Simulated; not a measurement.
A relaxation of cell and atoms of InSb as a honeycomb monolayer with the program, at the level PBEsol. The starting cell comes from a relaxation with PBE.

```yaml
crystal:
  lattice:
    - [4.6778049824, 0.0, 0.0]
    - [-2.3389024912, 4.0510979487, 0.0]
    - [0.0, 0.0, 24.6]
  atoms:
    - { symbol: In, position: [0.3333333333, 0.6666666667, 0.3178028761] }
    - { symbol: Sb, position: [0.6666666667, 0.3333333333, 0.3488637906] }
  periodic: [true, true, false]
kpoints:
  mp_grid: { grid: [6, 6, 1] }
hamiltonian:
  xc: pbesol
scf:
  occupations: { method: fermi_dirac, width: 0.02 }
relax:
  f_tol: 0.005
  cell: {}
output:
  write_density: true
  write_potential: true
  elf: true
  volumetric_format: npy
```

The trajectory has 5 recorded frames, each with fractional positions and then forces in eV/Å along x, y and z. The last, and any step after a large change of cell, is solved on a basis re-selected at its cell; pressure is positive in compression.

Step 1: energy 0.0 meV/atom from step 1, largest force component 0.146 eV/Å; a = 4.678 Å, b = 4.678 Å, c = 24.600 Å, α = 90.00°, β = 90.00°, γ = 120.00°
```
In 0.3333 0.6667 0.3178     0.000   0.000   0.146
Sb 0.6667 0.3333 0.3489     0.000   0.000  -0.146
```

Step 2: energy -6.9 meV/atom from step 1, largest force component 0.095 eV/Å; a = 4.634 Å, b = 4.634 Å, c = 24.600 Å, α = 90.00°, β = 90.00°, γ = 120.00°
```
In 0.3333 0.6667 0.3195     0.000   0.000  -0.095
Sb 0.6667 0.3333 0.3472     0.000   0.000   0.095
```

Step 3: energy -8.9 meV/atom from step 1, largest force component 0.031 eV/Å; a = 4.614 Å, b = 4.614 Å, c = 24.600 Å, α = 90.00°, β = 90.00°, γ = 120.00°
```
In 0.3333 0.6667 0.3186     0.000   0.000  -0.031
Sb 0.6667 0.3333 0.3480     0.000   0.000   0.031
```

Step 4: energy -9.2 meV/atom from step 1, largest force component 0.002 eV/Å; a = 4.602 Å, b = 4.602 Å, c = 24.600 Å, α = 90.00°, β = 90.00°, γ = 120.00°
```
In 0.3333 0.6667 0.3182     0.000   0.000   0.002
Sb 0.6667 0.3333 0.3485     0.000   0.000  -0.002
```

Step 5: energy -9.0 meV/atom from step 1, largest force component 0.002 eV/Å; a = 4.602 Å, b = 4.602 Å, c = 24.600 Å, α = 90.00°, β = 90.00°, γ = 120.00°
```
In 0.3333 0.6667 0.3182     0.000   0.000   0.002
Sb 0.6667 0.3333 0.3485     0.000   0.000  -0.002
```

The walk took 4 steps and changed the area by -3.2 %. The last SCF, on a fresh basis, lies 9.0 meV an atom below the first. At the end: in-plane lattice: a = 4.602 Å, b = 4.602 Å, γ = 120.0°; thickness between the outer nuclei 0.75 Å. Around In lie 3 Sb at 2.76 Å; around Sb lie 3 In at 2.76 Å.

Q: It took 13 s on 1 × NVIDIA H100 80GB HBM3 with 2 threads of AMD EPYC 7R13 Processor (Zen 3) (shared host), load about 1.4 per core. What peak of host memory did it reach?

A: About 1.4 GiB.

No spin polarisation and no zero-point or thermal motion; the cell was built from a prototype and may be hypothetical.
